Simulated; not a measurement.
Level of theory: DFT PBE, scalar-relativistic, plane waves, PAW. All cells share a 420 eV cutoff and Γ-centred k meshes spaced at most about 0.3 Å⁻¹ (about 0.25 or finer for metals, 2π included). No spin polarisation.

Temperature and zero-point effects are left out.

Problem. Order these relaxed structures of MgSn2N2 by energy, lowest first, with the energy over the lowest of them.
A.

```
CELL_PARAMETERS angstrom
5.69477 0.00000 0.00000
-2.84739 4.93182 0.00000
0.00000 0.00000 5.71321
ATOMIC_POSITIONS crystal
Mg 0.00000 0.00000 0.00000
Sn 0.33333 0.66667 0.00000
Sn 0.33333 0.66667 0.50000
N 0.66667 0.33333 0.90283
N 0.66667 0.33333 0.09717
```

B.

```
CELL_PARAMETERS angstrom
2.09033 1.20685 5.98737
-2.09033 1.20685 5.98737
0.00000 -2.41371 5.98737
ATOMIC_POSITIONS crystal
Mg 0.00000 0.00000 0.00000
Sn 0.23283 0.23283 0.23283
Sn 0.76717 0.76717 0.76717
N 0.11349 0.11349 0.11349
N 0.88650 0.88650 0.88650
```

Solution. B (0 meV/atom), A (301 meV/atom). Forms: B R-3m; A P-6m2. Counting N atoms around Mg and Sn (those within 1.25 times the shortest such distance or 1.15 times the sum of covalent radii; a plus sign parts nearer from farther groups; the shortest distance is added where it is long for a bond; a slash parts the counts of unlike sites): B has Mg 2, Sn 1+3; A has Mg 6 from 3.3 Å, Sn 6 from 3.3 Å/6+6 from 4.0 Å. A holds N–N pairs as short as in free N₂ molecules (shortest 1.11 Å); in B the shortest N–N distance is 3.08 Å. Both come from invented guesses. The lowest form computed isn't among them: it has space group P-3m1 (No. 164), 16.8 Å³/atom and lies 0.36 eV/atom below the best shown. Even the lowest of the cells shown lies +0.26 eV/atom against the elements.

Cells relaxed within their symmetry can be saddle points. Some structure types and database cells were kept out of the candidates from the start, so a known form may be missing.
